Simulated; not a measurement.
A crystal relaxed with r2SCAN has space group Pmc2_1 (No. 26) and a = 3.828 Å, b = 6.620 Å, c = 5.626 Å.

```csv
atom,site,x,y,z
Xx,2a,0.0000,0.3398,0.0107
La,2b,0.5000,0.8160,0.0237
N,2a,0.0000,0.3655,0.6434
N,2b,0.5000,0.8108,0.5722
```

The r2SCAN gap is indirect, 1.677 eV (S to S–Y (0.13 of the way from S)), below the direct gap of 1.678 eV at S. Least and direct gap differ so little that the kind isn't settled. HSE06 gives a direct gap of 2.31 eV at S. Meshes: r2SCAN 6×4×4, HSE06 4×2×4.

Q: Which element is Xx?
A. Sc
B. Lu
C. Y

A: A. Xx is Sc: LaScN2 as one 8-atom ordering (Pmc2_1) on the wurtzite lattice. Sc has 4 N at 2.07–2.19 Å; La has 4 N at 2.36–2.54 Å; N has 2 Sc at 2.07–2.09 Å and 2 La at 2.36 Å; N has 2 Sc at 2.19 Å and 2 La at 2.49–2.54 Å.

Note: simulated data, non-magnetic, for a generated structure that need not be the stable one.

The runs are scalar-relativistic, without spin-orbit coupling.

Where an edge lies off the special points, it is a point of the mesh or the k point where a search put PBE's edge or least direct gap, reused for the other functionals, whose own edges may lie a little apart.

The meshes of the hybrids are coarse, so their gaps aren't converged to the digits shown.

Run times: 6 timed runs behind this (inputs of 8 atoms) took 23 s to 2.9 min of wall time each (median 1.8 min), on 4 threads of Arm Neoverse V1. For example: PBE band structure, 23 s; r2SCAN single point, 23 s; PBE relaxation, 1.9 min; HSE06 single point, 2.9 min. The times give a sense of scale, and aren't a controlled comparison. The hosts were shared, and the program was a development build.
